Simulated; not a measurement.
From three elastic constants to directional properties of GaP

The calculation used DFT PBE0, scalar-relativistic, plane waves, PAW. Plane waves to 420 eV; Γ-centred k mesh 6×6×6; fixed occupations. No spin polarisation.

The cell is fixed (symmetry leaves no force on the atoms) and stands under 0.0 GPa:
```xyz
2
Lattice="0.0000 2.7302 2.7302 2.7302 0.0000 2.7302 2.7302 2.7302 0.0000" Properties=species:S:1:pos:R:3 pbc="T T T"
Ga    0.0000    0.0000    0.0000
P     1.3651    1.3651    1.3651
```

The cell is the ideal cubic zincblende prototype.

With ions relaxed, on the cubic axes: C11 = 144.0, C12 = 62.0, C44 = 72.6 GPa. The density is 4.108 g/cm³.

Task: Is the crystal stable against strain, and how anisotropic is it?

Result: Born's conditions hold: C11 + 2C12 = 268.0, C11 − C12 = 81.9 and C44 = 72.6 GPa are all positive. B = (C11 + 2C12)/3 = 89.3 GPa. The two shear moduli are C44 and C′ = (C11 − C12)/2 = 41.0 GPa, so Zener's ratio is A = C44/C′ = 1.77: the tetragonal shear C′ is the soft one, as in many fcc and bcc metals and zincblende crystals. The Cauchy pressure C12 − C44 is -10.6 GPa; it would vanish for pair forces between atoms on inversion centres at zero pressure, and a negative value is usual with directional bonding, though many-body forces give one in some ionic oxides too.

Task: Give the sound speeds along the three symmetry directions.

Result: The Christoffel equation gives ρv² for each branch:
```
direction branch                    ρv²    GPa v (m/s)
    [100]              L                    C11  144.0     5920
    [100]         T (×2) C44   72.6     4205
    [110]              L   (C11 + C12 + 2C44)/2  175.6     6539
    [110]   T, u ∥ [001]                    C44   72.6     4205
    [110]  T, u ∥ [1-10]          (C11 − C12)/2   41.0     3158
    [111]              L  (C11 + 2C12 + 4C44)/3  186.2     6732
    [111]         T (×2) (C11 − C12 + C44)/3   51.5     3542
```

In a piezoelectric crystal some branches stiffen further, which is left out.

Task: How does Young's modulus depend on direction?

Result: Inverting gives S11 = 9.379, S12 = -2.824, S44 = 13.767 TPa⁻¹. Along a unit vector (l, m, n), 1/E = S11 − 2(S11 − S12 − S44/2)(l²m² + m²n² + n²l²), where the last bracket is 0, 1/4 and 1/3 for [100], [110] and [111]: E = 107, 149 and 171 GPa. With A > 1 the body diagonal is stiffest. For a film on (001), the biaxial modulus is C11 + C12 − 2C12²/C11 = 153 GPa and the normal strain is −2C12/C11 = -0.86 times the in-plane one.

Cost: 2 runs of about 39 core-minutes in all, on Arm Neoverse V2 (shared hosts).

GaP is elastically stable but clearly anisotropic: Young's modulus rises from 107 GPa along [100] to 171 GPa along [111]. The reason lies in the tetrahedral sp³ network, whose bonds point along the body diagonals. A pull along [111] directly stretches the bonds parallel to it, whereas a pull along [100] meets every bond at the same oblique angle and can be taken up largely by opening and closing bond angles, which costs less energy.

The same contrast separates the two shears. C′ chiefly measures resistance to bond bending, while the C44 strain also changes bond lengths, even though the sublattices shift against each other to relieve part of that stretching. The slowest acoustic branch, the [1-10]-polarised transverse wave along [110], is therefore the one governed by angular forces alone to a first approximation. Positive moduli establish stability against small homogeneous strains only, not against short-wavelength phonons or transformation to another phase.
